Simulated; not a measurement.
**LaSb (WC-type structure): a workflow**

Computed with an electronic-structure code (plane waves, PAW, 500 eV cutoff): r²SCAN, scalar-relativistic, no spin polarisation, Γ-centred 10×10×8 mesh, 0.05 eV Gaussian smearing; PAW files: the program's generated set soft_2.

The start was a prototype's sites filled with these elements. The Crystallography Open Database lists the compound in space group Fm-3m (rock salt), so this is a trial structure.

Starting cell:

```cif
data_structure
_symmetry_space_group_name_H-M 'P 1'
_symmetry_Int_Tables_number 1
_cell_length_a 4.2754
_cell_length_b 4.2754
_cell_length_c 4.1726
_cell_angle_alpha 90.000
_cell_angle_beta 90.000
_cell_angle_gamma 120.000
_cell_volume 66.05
loop_
_atom_site_label
_atom_site_type_symbol
_atom_site_fract_x
_atom_site_fract_y
_atom_site_fract_z
_atom_site_occupancy
La1 La 0.00000 0.00000 0.00000 1
Sb1 Sb 0.66667 0.33333 0.50000 1
```

The runs in order:

```csv
run,level,k-mesh,kind,V (Å³/atom),P (GPa),E − E(final) (meV/atom),gap on the mesh (eV)
1,"PBE, 420 eV",6×6×6,cell and atoms relaxed,35.96,-0.1,–,metal
2,r²SCAN,10×10×8,"shape and atoms relaxed, volume fixed",35.96,0.0,0.0,0.08
3,r²SCAN,10×10×8,"shape and atoms relaxed, volume fixed",36.11,-0.2,0.1,0.08
4,r²SCAN,10×10×8,"shape and atoms relaxed, volume fixed",35.97,0.0,0.0,0.08
```

The final structure (symmetry read at 0.01 Å). The structure is hexagonal, space group P-6m2 (No. 187). Conventional cell: a = 4.487 Å, b = 4.487 Å, c = 4.126 Å, α = 90.00°, β = 90.00°, γ = 120.00°. La (site symmetry -6m2) has 6 Sb at 3.31 Å as nearest neighbours. Sb (site symmetry -6m2) has 6 La at 3.31 Å as nearest neighbours. (Shells end 15 % past the nearest neighbour.)

At the final geometry the gap, band path included, is zero (metallic). The equation of state gives B0 = 51 GPa and B0′ = 4.0. Against the elements' standard states, run alike and uncorrected, the formation energy is -1.29 eV/atom. The runs in the table took roughly 2.8 core-minutes.

**Why it comes out so.**

Formal charges La³⁺, Sb³⁻ balance and leave closed shells on every ion, yet the run finds no gap: the anions' valence bands overlap the cations' empty bands. Semilocal functionals make gaps too small, by up to about 1 eV in such compounds, so the real crystal may have a narrow gap or be a semimetal.

Bader charges against formal ones: La +1.56 (+3), Sb −1.56 (−3). The cations give up 52 % of the formal charge; Bader charges stay under formal ones because the anions' density reaches into the cations' basins, the more so the higher the formal charge and the softer the anion.

For elements this heavy, spin–orbit coupling would shift levels and gaps; it isn't included here.

For this crystal the k-mesh misses a band edge: under r²SCAN at the relaxed cell a band path gives a gap of zero (metallic) where the mesh alone gives 0.08 eV, so gaps on the mesh are upper bounds.
